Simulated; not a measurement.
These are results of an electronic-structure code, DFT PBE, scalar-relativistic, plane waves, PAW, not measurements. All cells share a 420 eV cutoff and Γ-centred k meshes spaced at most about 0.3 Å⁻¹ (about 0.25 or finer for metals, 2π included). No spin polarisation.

Each guess is relaxed in cell and atoms at zero pressure, on a coarse mesh first where it starts far from rest and then on a converged one. The steps can't lower the symmetry of the start, but it can rise. Energies are static (0 K, no zero-point motion).

Two unrelaxed guesses for Sc3Cu2:

A.

```
CELL_PARAMETERS angstrom
4.51655 0.00000 0.00000
0.00000 4.51655 0.00000
0.00000 0.00000 4.51655
ATOMIC_POSITIONS crystal
Sc 0.00000 0.50000 0.50000
Sc 0.50000 0.00000 0.50000
Sc 0.50000 0.50000 0.00000
Cu 0.00000 0.00000 0.00000
Cu 0.50000 0.50000 0.50000
```

B.

```
CELL_PARAMETERS angstrom
4.29066 0.00000 0.00000
-2.14533 3.71582 0.00000
0.00000 0.00000 5.26879
ATOMIC_POSITIONS crystal
Sc 0.00000 0.00000 0.00000
Sc 0.33333 0.66667 0.64493
Sc 0.66667 0.33333 0.35507
Cu 0.33333 0.66667 0.15687
Cu 0.66667 0.33333 0.84313
```

Question: Where do they end, and which end is lower?

Answer: B ends lower, by 0.48 eV/atom. A: Pm-3m at 18.4 Å³/atom → Pm-3m at 23.6 Å³/atom; B: P-3m1 at 16.8 Å³/atom → P-3m1 at 19.9 Å³/atom. Counting all near atoms (those within 1.25 times the shortest distance at each site; a plus sign parts nearer from farther groups; a slash parts the counts of unlike sites), the end of A has Sc 2, Cu 6/12+8 and the end of B has Sc 11/6+6, Cu 11. End of A. Conventional cell: a = 4.907 Å. Sc has 2 Cu at 2.45 Å, 4 Cu at 3.47 Å and 8 Sc at 3.47 Å; Cu on its first site is surrounded by 12 Sc at 3.47 Å; Cu on its second site is surrounded by 6 Sc at 2.45 Å. End of B. Conventional cell: a = 4.533 Å, c = 5.591 Å. Sc on a site of symmetry -3m is surrounded by 6 Cu at 2.74 Å and 6 Sc at 3.24 Å; Sc on a site of symmetry 3m has 5 Cu at 2.71–2.88 Å and 6 Sc at 3.16–3.24 Å; Cu has 8 Sc at 2.71–2.88 Å and 3 Cu at 3.07 Å.

Ends held by symmetry can be saddle points.
